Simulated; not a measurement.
Method: DFT PBE+D3(BJ), scalar-relativistic, plane waves, PAW. All cells share a 420 eV cutoff and Γ-centred k meshes spaced at most about 0.3 Å⁻¹ (about 0.25 or finer for metals, 2π included). Spin is collinear in cells that carry moments; the others ran without spin or lost their moments.

Each guess is relaxed in cell and atoms at zero pressure, on a coarse mesh first where it starts far from rest and then on a converged one. The steps can't lower the symmetry of the start, but it can rise. Energies are static (0 K, no zero-point motion).

Two unrelaxed guesses for P₂CO₃:

Guess 1.

```cif
data_structure
_symmetry_space_group_name_H-M 'Cmmm'
_symmetry_Int_Tables_number 65
_cell_length_a 4.9740
_cell_length_b 8.3534
_cell_length_c 3.8590
_cell_angle_alpha 90.000
_cell_angle_beta 90.000
_cell_angle_gamma 90.000
_cell_volume 160.34
loop_
_atom_site_label
_atom_site_type_symbol
_atom_site_symmetry_multiplicity
_atom_site_Wyckoff_symbol
_atom_site_fract_x
_atom_site_fract_y
_atom_site_fract_z
_atom_site_occupancy
P1 P 4 f 0.25000 0.75000 0.50000 1
C1 C 2 a 0.00000 0.00000 0.00000 1
O1 O 4 i 0.50000 0.83891 0.00000 1
O2 O 2 c 0.50000 0.00000 0.50000 1
```

Guess 2.

```cif
data_structure
_symmetry_space_group_name_H-M 'P6/mmm'
_symmetry_Int_Tables_number 191
_cell_length_a 5.1856
_cell_length_b 5.1856
_cell_length_c 3.0945
_cell_angle_alpha 90.000
_cell_angle_beta 90.000
_cell_angle_gamma 120.000
_cell_volume 72.06
loop_
_atom_site_label
_atom_site_type_symbol
_atom_site_symmetry_multiplicity
_atom_site_Wyckoff_symbol
_atom_site_fract_x
_atom_site_fract_y
_atom_site_fract_z
_atom_site_occupancy
P1 P 2 c 0.33333 0.66667 0.00000 1
C1 C 1 a 0.00000 0.00000 0.00000 1
O1 O 3 g 0.50000 0.00000 0.50000 1
```

Problem. Where do they end, and which end is lower?

Solution. Guess 2 ends lower, by 0.30 eV/atom. Guess 1: Cmmm at 13.4 Å³/atom → Cmmm at 10.8 Å³/atom; Guess 2: P6/mmm at 12.0 Å³/atom → P6/mmm at 10.9 Å³/atom. The shortest distance is 1.87 Å (C–O) in the end of guess 1 and 2.04 Å (P–O) in the end of guess 2. End of guess 1. Conventional cell: a = 5.111 Å, b = 7.679 Å, c = 3.315 Å. P has 4 O at 2.09 Å, 2 O at 2.31 Å and 2 P at 2.56 Å; C has 2 O at 1.87 Å; O on a site of symmetry m2m is surrounded by 1 C at 1.87 Å, 4 P at 2.09 Å and 4 O at 2.56–2.58 Å; 1 more site not described. End of guess 2. Conventional cell: a = 5.234 Å, c = 2.749 Å. P is surrounded by 6 O at 2.04 Å, 2 P at 2.75 Å, 3 C at 3.02 Å and 3 P at 3.02 Å; around C lie 2 C at 2.75 Å, 12 O at 2.96 Å and 6 P at 3.02 Å (long against the sum of covalent radii); O has 4 P at 2.04 Å, 6 O at 2.62–2.75 Å and 4 C at 2.96 Å.

Ends held by symmetry can be saddle points. Neither end is the lowest form computed: that has space group P-3m1 (No. 164) and lies 0.85 eV/atom below the better end. Even the lowest of the cells shown lies +0.87 eV/atom against the elements. Another magnetic order may lie lower. Some candidate types were left out of the draw beforehand, so a known form may be missing.
